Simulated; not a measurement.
# How much does S in Co(0001), 2x2 scatter?

Wanted: the reflection from a plane of defects, S in Co(0001), 2x2, and the resistivity it implies.

Method: plane-wave DFT, PBE, PAW files, collinear spin; ballistic transport by layer matching (Landauer), zero bias; PAW set soft_1, in the first sound run; inputs show where later runs differ.

## 1. Starting point

The cell holds 64 atoms: 63 Co and 1 S. Its edges and angles: a = 5.011 Å, b = 5.011 Å, c = 32.714 Å, α = 90.0°, β = 90.0°, γ = 120.0°. It derives from Co. Regions: lead, 40 atoms (40 Co); scattering region, 24 atoms (23 Co and 1 S). The structure is stacked along c, and the current runs across the ab planes.

## 2. Transmission at ideal sites

The defect sits in one plane of the supercell, all atoms on ideal sites; the layers about the cell's end are the lead. The mesh across the current, 12×12, is finer than the density's, because channels open and close sharply across the zone. Energies from -0.1 to 0.1 eV in steps of 0.05 eV are too few for the program's thermal sum, so it prints no conductance; for a metal the transmission near the Fermi level serves, at a fraction of the cost.

Input file input.yaml:

```yaml
crystal:
  lattice:
    - [5.0108, 0.0, 0.0]
    - [-2.5054, 4.3394800933, 0.0]
    - [0.0, 0.0, 32.7144]
  atoms:
    - { symbol: Co, position: [0.1666666667, 0.3333333333, 0.03125], spin: 2.0 }
    - { symbol: Co, position: [0.1666666667, 0.8333333333, 0.03125], spin: 2.0 }
    - { symbol: Co, position: [0.6666666667, 0.3333333333, 0.03125], spin: 2.0 }
    - { symbol: Co, position: [0.6666666667, 0.8333333333, 0.03125], spin: 2.0 }
    - { symbol: Co, position: [0.3333333333, 0.1666666667, 0.09375], spin: 2.0 }
    - { symbol: Co, position: [0.3333333333, 0.6666666667, 0.09375], spin: 2.0 }
    - { symbol: Co, position: [0.8333333333, 0.1666666667, 0.09375], spin: 2.0 }
    - { symbol: Co, position: [0.8333333333, 0.6666666667, 0.09375], spin: 2.0 }
    - { symbol: Co, position: [0.1666666667, 0.3333333333, 0.15625], spin: 2.0 }
    - { symbol: Co, position: [0.1666666667, 0.8333333333, 0.15625], spin: 2.0 }
    - { symbol: Co, position: [0.6666666667, 0.3333333333, 0.15625], spin: 2.0 }
    - { symbol: Co, position: [0.6666666667, 0.8333333333, 0.15625], spin: 2.0 }
    - { symbol: Co, position: [0.3333333333, 0.1666666667, 0.21875], spin: 2.0 }
    - { symbol: Co, position: [0.3333333333, 0.6666666667, 0.21875], spin: 2.0 }
    - { symbol: Co, position: [0.8333333333, 0.1666666667, 0.21875], spin: 2.0 }
    - { symbol: Co, position: [0.8333333333, 0.6666666667, 0.21875], spin: 2.0 }
    - { symbol: Co, position: [0.1666666667, 0.3333333333, 0.28125], spin: 2.0 }
    - { symbol: Co, position: [0.1666666667, 0.8333333333, 0.28125], spin: 2.0 }
    - { symbol: Co, position: [0.6666666667, 0.3333333333, 0.28125], spin: 2.0 }
    - { symbol: Co, position: [0.6666666667, 0.8333333333, 0.28125], spin: 2.0 }
    - { symbol: Co, position: [0.3333333333, 0.1666666667, 0.34375], spin: 2.0 }
    - { symbol: Co, position: [0.3333333333, 0.6666666667, 0.34375], spin: 2.0 }
    - { symbol: Co, position: [0.8333333333, 0.1666666667, 0.34375], spin: 2.0 }
    - { symbol: Co, position: [0.8333333333, 0.6666666667, 0.34375], spin: 2.0 }
    - { symbol: Co, position: [0.1666666667, 0.3333333333, 0.40625], spin: 2.0 }
    - { symbol: Co, position: [0.1666666667, 0.8333333333, 0.40625], spin: 2.0 }
    - { symbol: Co, position: [0.6666666667, 0.3333333333, 0.40625], spin: 2.0 }
    - { symbol: Co, position: [0.6666666667, 0.8333333333, 0.40625], spin: 2.0 }
    - { symbol: Co, position: [0.3333333333, 0.1666666667, 0.46875], spin: 2.0 }
    - { symbol: Co, position: [0.3333333333, 0.6666666667, 0.46875], spin: 2.0 }
    - { symbol: Co, position: [0.8333333333, 0.1666666667, 0.46875], spin: 2.0 }
    - { symbol: Co, position: [0.8333333333, 0.6666666667, 0.46875], spin: 2.0 }
    - { symbol: S, position: [0.1666666667, 0.3333333333, 0.53125] }
    - { symbol: Co, position: [0.1666666667, 0.8333333333, 0.53125], spin: 2.0 }
    - { symbol: Co, position: [0.6666666667, 0.3333333333, 0.53125], spin: 2.0 }
    - { symbol: Co, position: [0.6666666667, 0.8333333333, 0.53125], spin: 2.0 }
    - { symbol: Co, position: [0.3333333333, 0.1666666667, 0.59375], spin: 2.0 }
    - { symbol: Co, position: [0.3333333333, 0.6666666667, 0.59375], spin: 2.0 }
    - { symbol: Co, position: [0.8333333333, 0.1666666667, 0.59375], spin: 2.0 }
    - { symbol: Co, position: [0.8333333333, 0.6666666667, 0.59375], spin: 2.0 }
    - { symbol: Co, position: [0.1666666667, 0.3333333333, 0.65625], spin: 2.0 }
    - { symbol: Co, position: [0.1666666667, 0.8333333333, 0.65625], spin: 2.0 }
    - { symbol: Co, position: [0.6666666667, 0.3333333333, 0.65625], spin: 2.0 }
    - { symbol: Co, position: [0.6666666667, 0.8333333333, 0.65625], spin: 2.0 }
    - { symbol: Co, position: [0.3333333333, 0.1666666667, 0.71875], spin: 2.0 }
    - { symbol: Co, position: [0.3333333333, 0.6666666667, 0.71875], spin: 2.0 }
    - { symbol: Co, position: [0.8333333333, 0.1666666667, 0.71875], spin: 2.0 }
    - { symbol: Co, position: [0.8333333333, 0.6666666667, 0.71875], spin: 2.0 }
    - { symbol: Co, position: [0.1666666667, 0.3333333333, 0.78125], spin: 2.0 }
    - { symbol: Co, position: [0.1666666667, 0.8333333333, 0.78125], spin: 2.0 }
    - { symbol: Co, position: [0.6666666667, 0.3333333333, 0.78125], spin: 2.0 }
    - { symbol: Co, position: [0.6666666667, 0.8333333333, 0.78125], spin: 2.0 }
    - { symbol: Co, position: [0.3333333333, 0.1666666667, 0.84375], spin: 2.0 }
    - { symbol: Co, position: [0.3333333333, 0.6666666667, 0.84375], spin: 2.0 }
    - { symbol: Co, position: [0.8333333333, 0.1666666667, 0.84375], spin: 2.0 }
    - { symbol: Co, position: [0.8333333333, 0.6666666667, 0.84375], spin: 2.0 }
    - { symbol: Co, position: [0.1666666667, 0.3333333333, 0.90625], spin: 2.0 }
    - { symbol: Co, position: [0.1666666667, 0.8333333333, 0.90625], spin: 2.0 }
    - { symbol: Co, position: [0.6666666667, 0.3333333333, 0.90625], spin: 2.0 }
    - { symbol: Co, position: [0.6666666667, 0.8333333333, 0.90625], spin: 2.0 }
    - { symbol: Co, position: [0.3333333333, 0.1666666667, 0.96875], spin: 2.0 }
    - { symbol: Co, position: [0.3333333333, 0.6666666667, 0.96875], spin: 2.0 }
    - { symbol: Co, position: [0.8333333333, 0.1666666667, 0.96875], spin: 2.0 }
    - { symbol: Co, position: [0.8333333333, 0.6666666667, 0.96875], spin: 2.0 }
magnetization:
  spin_polarized: true
kpoints:
  mp_grid: { grid: [5, 5, 1] }
hamiltonian:
  xc: pbe
  pseudopotentials: { kind: paw, paw: { folder: soft_1 } }
scf:
  occupations: { method: fermi_dirac, width: 0.1 }
output:
  transmission: { leads: [[0, 8]], kmesh: [12, 12], e_range: [-0.1, 0.1], de: 0.05 }
  write_potential: true
  write_density: true
  volumetric_format: npy
  elf: true
```

Run with:

```
$ dft run input.yaml --threads 4 --pin off --max-ram 15360MiB --backend cpu --events-out ev --progress --plain --runs-dir out
```

Numbers of over 12 decimals in the logs are rounded to 6 here.

The log of the run:

```text
Engine: dft, x86_64-unknown-linux-gnu
Pseudopotentials: kind: paw
Pseudopotential: Co, paw, valence charge 17, recommended cutoff 420 eV (normal), soft_1/Co.paw
Pseudopotential: S, paw, valence charge 6, recommended cutoff 420 eV (normal), soft_1/S.paw
Functional definition: PBE
  parameter kappa = 0.804
  parameter beta = 0.066725
  exchange = pbe_x(kappa = kappa, mu = beta*pi^2/3)
  correlation = pbe_c(beta = beta)
Crystal: 64 atoms, lattice volume = 711.351 Å³
Basis set: ecut = 420 eV, 14011 PW (Γ)
Bands: 722, of which v1, the nominal top of the filled ones, is band 539 counted from 1 (538 counted from 0)
Symmetry: 12 space group operations
Space group: P-6m2 (ITA 187), of the structure as read, at distance tolerance 8.9e-5 Å
Magnetic group: BNS 187.209 (UNI 1439), of the structure as read, at distance tolerance 8.9e-5 Å
k-points: 5 of 25 (time reversal used)
Non-local potential: Co, projectors of the file, l = 0: 3, l = 1: 2, l = 2: 3, l = 3: 1
Non-local potential: S, projectors of the file, l = 0: 2, l = 1: 2, l = 2: 1
PAW form: soft (Blöchl's): semilocal exchange-correlation on the pseudo side does not see the compensation charge
PAW one-centre angular grid: Co, 590 points (default); XC on 64 Gauss nodes
PAW one-centre angular grid: S, 110 points (default); XC on 64 Gauss nodes
Initial density: superposition of atomic densities (chi_scale 0.1, normalization cell, long waves of neutral atoms (reshape's long-wave potential 2.91 eV rms, cloud 2.31 Å wide))
Starting moments: Σ|m| = 126 μB on 63 of 64 sites
Initial wavefunctions: pseudopotential atomic-orbital guess
Functional: x = pbe(κ = 0.804, μ = 0.219515), c = pbe(β = 0.066725)
SCF iter   1: F=—  HF=-323827.023465 eV  |F-HF|=—  |Δ(HF+E_count)|=         —  Δρ=5.65e-2 (↑3.83e-2 ↓5.65e-2)  dr2=1.01e2  dr2_m=1.65e0  M=109.509 μB ∫|m|=114.253 μB  β_m=0.30  ethr=3.10e-3  ⟨swp⟩=5.1  Hψ=25951  notcnv=0  defer=100
Mixer restart at iter 1: flushing history
preconditioner: auto → Kerker (q_TF=auto, 2.924 Å⁻¹)  [metal: Δε(μ)=0.006 eV  Ē_g=8.367 eV  σ=0.100 eV  W_gap=0.02  n_scr=312 (ndim 8)  ℏωp=33.3 eV  f_vac=0.000  D(μ)=58.38/eV (n_scr^D=670)]
spin=Collinear: Kerker preconditioning applied to the charge; magnetization (m = ρ↑ − ρ↓) channel mixes plain (no charge-response kernel on spin).
SCF iter   2: F=—  HF=-323810.878606 eV  |F-HF|=—  |Δ(HF+E_count)|=    1.61e1  Δρ=2.13e-2 (↑2.13e-2 ↓2.07e-2)  dr2=5.10e1  dr2_m=1.34e0  M=109.462 μB ∫|m|=115.514 μB  β_m=0.33  ethr=3.10e-3  ⟨swp⟩=2.7  Hψ=11069  notcnv=0  defer=976
SCF iter   3: F=—  HF=-323826.391408 eV  |F-HF|=—  |Δ(HF+E_count)|=    1.55e1  Δρ=2.13e-2 (↑2.13e-2 ↓1.46e-2)  dr2=3.37e1  dr2_m=5.33e-1  M=107.760 μB ∫|m|=115.075 μB  β_m=0.66  ethr=3.10e-3  ⟨swp⟩=2.0  Hψ=7954  notcnv=0  defer=973
SCF iter   4: F=—  HF=-323847.432341 eV  |F-HF|=—  |Δ(HF+E_count)|=    2.10e1  Δρ=2.05e-2 (↑2.05e-2 ↓1.48e-2)  dr2=1.27e1  dr2_m=1.18e-1  M=105.047 μB ∫|m|=114.168 μB  β_m=0.70  ethr=3.10e-3  ⟨swp⟩=2.0  Hψ=8490  notcnv=0  defer=1000
SCF iter   5: F=—  HF=-323849.913898 eV  |F-HF|=—  |Δ(HF+E_count)|=    2.48e0  Δρ=6.22e-3 (↑3.15e-3 ↓6.22e-3)  dr2=3.16e-1  dr2_m=9.24e-2  M=104.095 μB ∫|m|=113.939 μB  β_m=0.85  ethr=1.18e-3  ⟨swp⟩=2.6  Hψ=10581  notcnv=0  defer=1025
SCF iter   6: F=—  HF=-323850.008945 eV  |F-HF|=—  |Δ(HF+E_count)|=   9.50e-2  Δρ=4.16e-3 (↑4.16e-3 ↓3.64e-3)  dr2=9.94e-1  dr2_m=6.59e-3  M=104.023 μB ∫|m|=114.079 μB  β_m=0.85  ethr=2.93e-5  ⟨swp⟩=2.3  Hψ=13889  notcnv=0  defer=1044
SCF iter   7: F=—  HF=-323849.956417 eV  |F-HF|=—  |Δ(HF+E_count)|=   5.25e-2  Δρ=2.73e-3 (↑1.06e-3 ↓2.73e-3)  dr2=3.33e-1  dr2_m=5.60e-3  M=104.041 μB ∫|m|=114.202 μB  β_m=0.73  ethr=2.93e-5  ⟨swp⟩=2.0  Hψ=13334  notcnv=0  defer=1028
SCF iter   8: F=—  HF=-323849.948684 eV  |F-HF|=—  |Δ(HF+E_count)|=   7.73e-3  Δρ=1.28e-3 (↑8.24e-4 ↓1.28e-3)  dr2=1.05e-1  dr2_m=4.56e-4  M=104.031 μB ∫|m|=114.199 μB  β_m=0.57  ethr=2.93e-5  ⟨swp⟩=1.0  Hψ=7329  notcnv=0  defer=1028
SCF iter   9: F=—  HF=-323849.944039 eV  |F-HF|=—  |Δ(HF+E_count)|=   4.65e-3  Δρ=2.35e-4 (↑2.35e-4 ↓2.00e-4)  dr2=8.93e-4  dr2_m=9.91e-5  M=104.013 μB ∫|m|=114.182 μB  β_m=0.64  ethr=9.72e-6  ⟨swp⟩=1.2  Hψ=7224  notcnv=0  defer=1029
[...]
SCF iter  12: F=—  HF=-323849.943830 eV  |F-HF|=—  |Δ(HF+E_count)|=   4.02e-5  Δρ=8.61e-5 (↑5.76e-5 ↓8.61e-5)  dr2=4.92e-4  dr2_m=2.34e-6  M=104.025 μB ∫|m|=114.205 μB  β_m=0.54  ethr=8.29e-8  ⟨swp⟩=2.0  Hψ=8965  notcnv=0  defer=1030
SCF iter  13: F=—  HF=-323849.943820 eV  |F-HF|=—  |Δ(HF+E_count)|=   1.01e-5  Δρ=4.56e-5 (↑3.60e-5 ↓4.56e-5)  dr2=1.13e-4  dr2_m=1.37e-6  M=104.023 μB ∫|m|=114.204 μB  β_m=0.44  ethr=4.57e-8  ⟨swp⟩=1.0  Hψ=7220  notcnv=0  defer=1030
SCF iter  14: F=—  HF=-323849.943815 eV  |F-HF|=—  |Δ(HF+E_count)|=   5.58e-6  Δρ=1.57e-5 (↑1.12e-5 ↓1.57e-5)  dr2=4.67e-6  dr2_m=2.89e-7  M=104.022 μB ∫|m|=114.203 μB  β_m=0.51  ethr=1.05e-8  ⟨swp⟩=1.2  Hψ=7222  notcnv=0  defer=1030
SCF iter  15: F=—  HF=-323849.943817 eV  |F-HF|=—  |Δ(HF+E_count)|=   1.98e-6  Δρ=1.12e-5 (↑5.17e-6 ↓1.12e-5)  dr2=2.78e-6  dr2_m=1.98e-7  M=104.023 μB ∫|m|=114.203 μB  β_m=0.75  ethr=4.33e-10  ⟨swp⟩=2.0  Hψ=10132  notcnv=0  defer=1030
SCF iter  16: F=—  HF=-323849.943818 eV  |F-HF|=—  |Δ(HF+E_count)|=   9.63e-7  Δρ=6.92e-6 (↑4.58e-6 ↓6.92e-6)  dr2=3.88e-6  dr2_m=2.62e-8  M=104.023 μB ∫|m|=114.202 μB  β_m=0.69  ethr=2.58e-10  ⟨swp⟩=2.0  Hψ=9494  notcnv=0  defer=1030
SCF iter  17: F=—  HF=-323849.943818 eV  |F-HF|=—  |Δ(HF+E_count)|=   2.42e-8  Δρ=4.78e-6 (↑2.10e-6 ↓4.78e-6)  dr2=8.74e-7  dr2_m=2.32e-8  M=104.023 μB ∫|m|=114.202 μB  β_m=0.61  ethr=2.58e-10  ⟨swp⟩=1.0  Hψ=7220  notcnv=0  defer=1030
SCF iter  18: F=—  HF=-323849.943818 eV  |F-HF|=—  |Δ(HF+E_count)|=   1.12e-8  Δρ=3.24e-6 (↑1.26e-6 ↓3.24e-6)  dr2=2.10e-7  dr2_m=1.36e-8  M=104.023 μB ∫|m|=114.202 μB  β_m=0.62  ethr=8.12e-11  ⟨swp⟩=1.9  Hψ=8329  notcnv=0  defer=1030
SCF iter  19: F=—  HF=-323849.943818 eV  |F-HF|=—  |Δ(HF+E_count)|=   8.21e-9  Δρ=1.85e-6 (↑1.04e-6 ↓1.85e-6)  dr2=8.18e-8  dr2_m=3.93e-9  M=104.023 μB ∫|m|=114.202 μB  β_m=0.66  ethr=1.95e-11  ⟨swp⟩=1.4  Hψ=7679  notcnv=0  defer=1030
SCF iter  20: F=—  HF=-323849.943818 eV  |F-HF|=—  |Δ(HF+E_count)|=   3.43e-9  Δρ=3.69e-6 (↑9.63e-7 ↓3.69e-6)  dr2=2.45e-7  dr2_m=1.28e-8  M=104.023 μB ∫|m|=114.202 μB  β_m=0.53  ethr=7.60e-12  ⟨swp⟩=2.1  Hψ=9423  notcnv=0  defer=1030
SCF iter  21: F=-323849.943818 eV  HF=-323849.943818 eV  |F-HF|=5.58e-8  |Δ(HF+E_count)|=   4.83e-9  Δρ=9.16e-7 (↑3.00e-7 ↓9.16e-7)  dr2=5.70e-8  dr2_m=7.05e-10  M=104.023 μB ∫|m|=114.202 μB  ethr=7.60e-12  ⟨swp⟩=9.3  Hψ=32503  notcnv=0
SCF 1 converged in 21 iterations: F = -323849.943818 eV  dr2 = 5.70e-8
  greatest PAW one-centre occupation: 1.001 electrons in one spin orbital (limit 2), on the Co atom at site 35 (counted from 0), in its partial waves of l = 1
transmission: 160 of 1596 steps passed
transmission: 320 of 1596 steps passed
[...]
transmission: 1596 of 1596 steps passed
some or all of what a close reads of its open shells is tried by no SCF: some or all of their fillings by name were not asked, since the model of its bands would take too long in so large a cell. Whether a lower state lies along it is not known (a run that goes on reads the state that it goes on from)
SCF converged after 21 iterations
Magnetization: 104.0230 μB (590.5115 up, 486.4885 down)
Absolute magnetization: 114.3134 μB (∫|ρ↑−ρ↓|, with the PAW one-centre terms)
Spin contamination: 1.8372 ħ² per cell (⟨S²⟩ above its minimum at these occupations)
Per-site moments (μB) at R_I (Å): [(1.733203, 1.033141), (1.736140, 1.033141), (1.736140, 1.033141), (1.736140, 1.033141), (1.736231, 1.033141), (1.736231, 1.033141), (1.736231, 1.033141), (1.735485, 1.033141), (1.734914, 1.033141), (1.736587, 1.033141), (1.736587, 1.033141), (1.736587, 1.033141), (1.735126, 1.033141), (1.735126, 1.033141), (1.735126, 1.033141), (1.735227, 1.033141), (1.736514, 1.033141), (1.735912,  [...]
Free energy (F): -323849.943818 eV
Harris-Foulkes:  -323849.943818 eV  (|F-HF|=5.58e-8)
Internal energy: -323847.932831 eV  (E = F + TS)
E sigma→0 (E₀):  -323848.938324 eV
Entropy (-TS):   -2.010986 eV (-31.422 meV/atom)
Fermi energy:    18.156104 eV
--- Per-component energies (eV) ---
  E_band       = -15866.776246
  E_kinetic    = 18459.303273
  E_local      = -172720.231497  (includes V_loc(G=0)·N_el)
  E_nonlocal   = 27400.864834
  E_hartree    = 76727.914394
  E_xc         = -5886.585665
  E_vxc        = -7544.297293  (∫ρ·V_xc dr)
  E_paw        = -99613.540364  (= ΣΔE_a)
  E_vpaw       = -34918.269101  (= ΣTr[D̂ρ^β])
  E_aug_tail   = -0.001036  (compensation charges beyond the density's cutoff)
  E_ewald      = -168215.656771
  E_smearing   = -2.010986  (= −TS)
  E_closure    = 0.000000  (closes the sum)
  Σ components = -323849.943818   (vs F -323849.943818, Δ=0.00e0)
--- Band table (eV; the first three rows and the last of 10) ---
  k-point 0 ↑: bands = [... 535 lower, 17.4465, 17.4593, 17.4641, 17.4643, 17.4643, 17.4657, 17.4657, 17.4692, ... 179 higher]
  k-point 1 ↑: bands = [... 535 lower, 17.3012, 17.3022, 17.3038, 17.3087, 17.3110, 17.3112, 17.3151, 17.3154, ... 179 higher]
  k-point 2 ↑: bands = [... 535 lower, 17.0156, 17.0482, 17.0548, 17.0678, 17.0716, 17.0838, 17.1182, 17.1490, ... 179 higher]
  k-point 4 ↓: bands = [... 535 lower, 18.9339, 18.9385, 18.9667, 18.9691, 18.9840, 18.9863, 18.9888, 18.9902, ... 179 higher]
--- Transmission ---
  basis      : 199 plane waves across, 42 finite elements along
  points     : 19, standing for a mesh of 12 x 12
  energies   : 5 from -0.100000 to 0.100000 eV about the Fermi level, 0.050000 eV apart; the leads are filled to 0.000000 eV, and channels, transmission and decay are at 0.000000 eV
  crystal 0  : Co8, at the sites [0, 8], period 4.0893 Å, over 30.67 Å; its Hamiltonian steps by up to 1.4 meV
    offset         : up to 0.0000 Å between an atom of the period and one for which it stands
    channels       : 2.333333e0 up, 5.006944e0 down
    conductance    : none, the energies end too early or step too widely for 300 K: set another output.transmission.e_range or a lower de, or, where they end at an eighth of basis.ecutwfc, a higher one
    slowest decay  : 0.1124 /Å at (0.0000, 0.0000)
  junction   : crystal 0 to crystal 0, 1.35 to 29.97 Å
    transmission   : 1.465134e0 up, 2.775977e0 down
    conductance    : none, the energies end too early or step too widely for 300 K: set another output.transmission.e_range or a lower de, or, where they end at an eighth of basis.ecutwfc, a higher one
```

Wall time 11 min (4 threads of Intel Xeon Platinum 8488C (Sapphire Rapids), shared host); peak memory 6.7 GiB; 41 min of CPU time.

The column dr2 measures how far the density is from self-consistency, as an energy; F and HF (Harris–Foulkes) agree once it is small.

Numbers from this step:

| Property | Result |
| --- | --- |
| free energy | -323849.9438 eV |
| energy at zero smearing | -323848.9383 eV |
| Fermi energy | 18.16 eV |
| magnetization | 104.0 μB |
| absolute magnetization | 114.3 μB |
| cell area | 21.74 Å² |
| transmission, spin up | 1.465 |
| transmission, spin down | 2.776 |
| open channels, spin up | 2.333 |
| open channels, spin down | 5.007 |
| step of the lead's potential | 1.4 meV |

Per spin. Transmission, zone mean against energy, zero at the Fermi level:

```csv
energy (eV),T up,T down
-0.1000,1.49,2.90
-0.0500,1.48,2.87
0.0000,1.47,2.78
0.0500,1.45,2.82
0.1000,1.42,2.97
```

Per spin. Table of open channels, zone mean by energy, zero at the Fermi level:

```csv
energy (eV),lead up,lead down
-0.1000,2.33,5.28
-0.0500,2.33,5.17
0.0000,2.33,5.01
0.0500,2.33,5.22
0.1000,2.29,5.38
```

Transmission over k1 and k2. At 0.0000 eV from the Fermi level, spin up.

Ten even steps from '_' (0.00) to '@' (2.80):
```
++====****====++**@@@@**
**======**======**@@@@@@
##**==::----::==**##@@@@
******----::----********
++====--::____::--====++
======::--______--::====
++++====--::____::--====
**********----::----****
##@@@@##**==::----::==**
**@@@@@@**======**======
++**@@@@**++====****====
==++**##**++==++**##**++
```
Columns: k1 (b1) from -0.5 to 0.417; rows upwards: k2 (b2) from -0.5 to 0.417.

Open channels over k1 and k2. At 0.0000 eV from the Fermi level, spin up.

Ten even steps from '0' (0.00) to '9' (3.00):
```
666996669999
966696669999
996666669999
999693969999
666633336666
666693039666
666663333666
999996939699
999996666669
999996669666
699996669966
669996669996
```
Columns: k1 (b1) from -0.5 to 0.417; rows upwards: k2 (b2) from -0.5 to 0.417.

Transmission over k1 and k2. At 0.0000 eV from the Fermi level, spin down.

Values, 12 rows by 12 columns:
```
2.23 2.25 2.31 2.66 2.66 2.31 2.25 2.23 2.49 1.36 1.36 2.49
2.29 2.31 2.58 2.81 2.90 2.81 2.58 2.31 2.29 1.36 3.23 1.36
2.19 2.66 2.81 3.04 2.99 2.99 3.04 2.81 2.66 2.19 1.36 1.36
2.29 2.66 2.90 2.99 4.13 3.30 4.13 2.99 2.90 2.66 2.29 2.49
2.23 2.31 2.81 2.99 3.30 7.01 7.01 3.30 2.99 2.81 2.31 2.23
2.27 2.25 2.58 3.04 4.13 7.01 7.48 7.01 4.13 3.04 2.58 2.25
2.23 2.23 2.31 2.81 2.99 3.30 7.01 7.01 3.30 2.99 2.81 2.31
2.29 2.49 2.29 2.66 2.90 2.99 4.13 3.30 4.13 2.99 2.90 2.66
2.19 1.36 1.36 2.19 2.66 2.81 3.04 2.99 2.99 3.04 2.81 2.66
2.29 1.36 3.23 1.36 2.29 2.31 2.58 2.81 2.90 2.81 2.58 2.31
2.23 2.49 1.36 1.36 2.49 2.23 2.25 2.31 2.66 2.66 2.31 2.25
2.27 2.23 2.29 2.19 2.29 2.23 2.27 2.23 2.29 2.19 2.29 2.23
```
Columns: k1 (b1) from -0.5 to 0.417; rows upwards: k2 (b2) from -0.5 to 0.417.

Open channels over k1 and k2. At 0.0000 eV from the Fermi level, spin down.

Ten even steps from '_' (4.0) to '@' (11.0):
```
________________::____::
____..........______==__
____............________
____....======....____::
____....==@@@@==....____
____....==@@@@@@==....__
______....==@@@@==....__
__::____....======....__
__________............__
____==______..........__
__::____::______________
________________________
```
Columns: k1 (b1) from -0.5 to 0.417; rows upwards: k2 (b2) from -0.5 to 0.417.

(Continued in part 2 of 3.)

[Logs are printed without paths, hosts, clocks, repeated set-up lines and the standing remarks that a program may print on its own settings, such as how far it seeks lower states.]

[Hosts, paths, dates, database ids (printed as entryN), source tags and the programs' standing remarks are cut or masked in the printed files.]
